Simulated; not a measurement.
Migration: Ag started in the widest void in zincblende BAs, 65 atoms, charge +1

Computed with DFT, PBEsol, PAW, plane waves.

Command:

```sh
dft run in.yaml --threads 8 --pin off --max-ram 118750MiB --runs-dir r --events-out ev --progress --plain --backend cuda --devices 0, --max-vram 170GiB
```

The input less its lattice and atoms:

```yaml
crystal:
  symmetry: { detect: false }
kpoints:
  mp_grid: { grid: [1, 1, 1], shift: [0.25, 0.25, 0.25] }
hamiltonian:
  xc: pbesol
total_charge: 1
scf:
  occupations: { method: fermi_dirac, width: 0.01 }
neb:
  images: 5
  f_tol: 0.06
  max_iterations: 90
  relax_end_points: true
```

First end, relaxed:

```
B As Ag
1.0
     9.53576    0.00000    0.00000
     0.00000    9.53576    0.00000
     0.00000    0.00000    9.53576
B As Ag
32 32 1
Direct
  0.00014 0.00059 0.00005
  0.99904 0.99953 0.49880
  0.00053 0.50064 0.00066
  0.99988 0.50047 0.49956
  0.50017 0.00102 0.00066
  0.49998 0.00038 0.49955
  0.50152 0.50197 0.00791
  0.49820 0.49873 0.49228
  0.25038 0.25088 0.99972
  0.23560 0.23609 0.48553
  0.24124 0.75966 0.00909
  0.25037 0.75030 0.50030
  0.75926 0.24163 0.00919
  0.74980 0.25088 0.50031
  0.75068 0.75117 0.00060
  0.75921 0.75969 0.49113
  0.24888 0.99952 0.24895
  0.24964 0.00039 0.74990
  0.24965 0.50046 0.24981
  0.24238 0.49875 0.74815
  0.75014 0.00059 0.25005
  0.75074 0.00101 0.75007
  0.75074 0.50064 0.25044
  0.75801 0.50199 0.75147
  0.99905 0.24936 0.24897
  0.99989 0.25014 0.74990
  0.00013 0.75063 0.25004
  0.00052 0.75124 0.75007
  0.49998 0.25013 0.24982
  0.49824 0.24283 0.74816
  0.50016 0.75122 0.25044
  0.50149 0.75850 0.75141
  0.12534 0.12582 0.12460
  0.12127 0.12177 0.62511
  0.12325 0.62557 0.12753
  0.12398 0.62656 0.62435
  0.62509 0.12370 0.12756
  0.62605 0.12448 0.62437
  0.62708 0.62756 0.12761
  0.64081 0.64137 0.61516
  0.37489 0.37538 0.12621
  0.35505 0.35564 0.60500
  0.37582 0.87784 0.12727
  0.37488 0.87680 0.62480
  0.87738 0.37629 0.12730
  0.87629 0.37539 0.62482
  0.87564 0.87612 0.12556
  0.87737 0.87785 0.62572
  0.37518 0.12177 0.37119
  0.37445 0.12447 0.87599
  0.37444 0.62656 0.37390
  0.36521 0.64128 0.89066
  0.87470 0.12582 0.37526
  0.87763 0.12370 0.87501
  0.87761 0.62557 0.37315
  0.87772 0.62758 0.87701
  0.12128 0.37567 0.37119
  0.12400 0.37495 0.87598
  0.12534 0.87520 0.37524
  0.12326 0.87808 0.87500
  0.62605 0.37495 0.37391
  0.64093 0.36566 0.89086
  0.62509 0.87809 0.37316
  0.62708 0.87820 0.87700
  0.49366 0.49378 0.74341
```

The last end differs by the jump below and was relaxed too.

Atom 65 (Ag) jumps. The converged band:

| image | path length (Å) | energy (eV) | x of the mover (Å) | y (Å) | z (Å) |
| --- | --- | --- | --- | --- | --- |
| 0 | 0.00 | 0.000 | 4.707 | 4.709 | 7.089 |
| 1 | 0.41 | 0.082 | 4.859 | 4.862 | 7.242 |
| 2 | 0.82 | 0.157 | 5.052 | 5.056 | 7.435 |
| 3 | 1.27 | -0.021 | 5.299 | 5.303 | 7.682 |
| 4 | 1.73 | -0.513 | 5.549 | 5.554 | 7.932 |
| 5 | 2.18 | -0.943 | 5.783 | 5.787 | 8.166 |
| 6 | 2.64 | -1.127 | 5.979 | 5.984 | 8.363 |

Highest image (2):

```
B As Ag
1.0
     9.53576    0.00000    0.00000
     0.00000    9.53576    0.00000
     0.00000    0.00000    9.53576
B As Ag
32 32 1
Direct
  0.99944 0.99992 0.00092
  0.00196 0.00245 0.49977
  0.00020 0.50091 0.00031
  0.99975 0.50022 0.49855
  0.50044 0.00067 0.00031
  0.49975 0.00023 0.49855
  0.49660 0.49708 0.01138
  0.50090 0.50139 0.49213
  0.24884 0.24932 0.99929
  0.24879 0.24927 0.49870
  0.23907 0.76347 0.01291
  0.24884 0.74986 0.49875
  0.76301 0.23952 0.01292
  0.74938 0.24932 0.49876
  0.74837 0.74885 0.99829
  0.76300 0.76347 0.48897
  0.24986 0.00245 0.25188
  0.24864 0.00023 0.74966
  0.24864 0.50022 0.24967
  0.24221 0.50139 0.75082
  0.75100 0.99992 0.24936
  0.75040 0.00067 0.75035
  0.75041 0.50091 0.25011
  0.76147 0.49708 0.74653
  0.00198 0.25033 0.25188
  0.99975 0.24913 0.74966
  0.99944 0.75149 0.24936
  0.00020 0.75088 0.75035
  0.49975 0.24913 0.24967
  0.50090 0.24269 0.75083
  0.50044 0.75088 0.25011
  0.49659 0.76194 0.74651
  0.12488 0.12535 0.12567
  0.12578 0.12626 0.62566
  0.12214 0.62622 0.12827
  0.12258 0.62618 0.62339
  0.62575 0.12261 0.12829
  0.62570 0.12305 0.62339
  0.62478 0.62527 0.12598
  0.63839 0.63891 0.59671
  0.37203 0.37251 0.12724
  0.37316 0.37365 0.62309
  0.37627 0.87969 0.12912
  0.37203 0.87780 0.62194
  0.87922 0.37675 0.12912
  0.87732 0.37251 0.62194
  0.87404 0.87451 0.12394
  0.87921 0.87969 0.62619
  0.37574 0.12626 0.37569
  0.37348 0.12305 0.87561
  0.37347 0.62618 0.37249
  0.34681 0.63890 0.88830
  0.87576 0.12535 0.37479
  0.87838 0.12261 0.87566
  0.87837 0.62622 0.37205
  0.87606 0.62527 0.87471
  0.12578 0.37623 0.37569
  0.12258 0.37396 0.87561
  0.12487 0.87624 0.37479
  0.12214 0.87884 0.87566
  0.62570 0.37396 0.37249
  0.63842 0.34725 0.88834
  0.62575 0.87885 0.37205
  0.62478 0.87654 0.87470
  0.52977 0.53019 0.77966
```

What are the barriers forward and back?

0.157 eV forward and 1.284 eV back, at the single k point (¼, ¼, ¼) without its symmetry partners and without charge corrections. The two differ because the ends are different sites or relaxed into different distortions; from the lower end the barrier is the larger one. The one k point singles out an axis, so the ends can be distorted along it and jumps that symmetry makes equal can differ. The highest image climbed; that it is a first-order saddle isn't proved.

Time: 19 s of wall time on one NVIDIA GB200 with 8 processor threads, on a host shared with other runs; peak host memory 2.5 GiB.
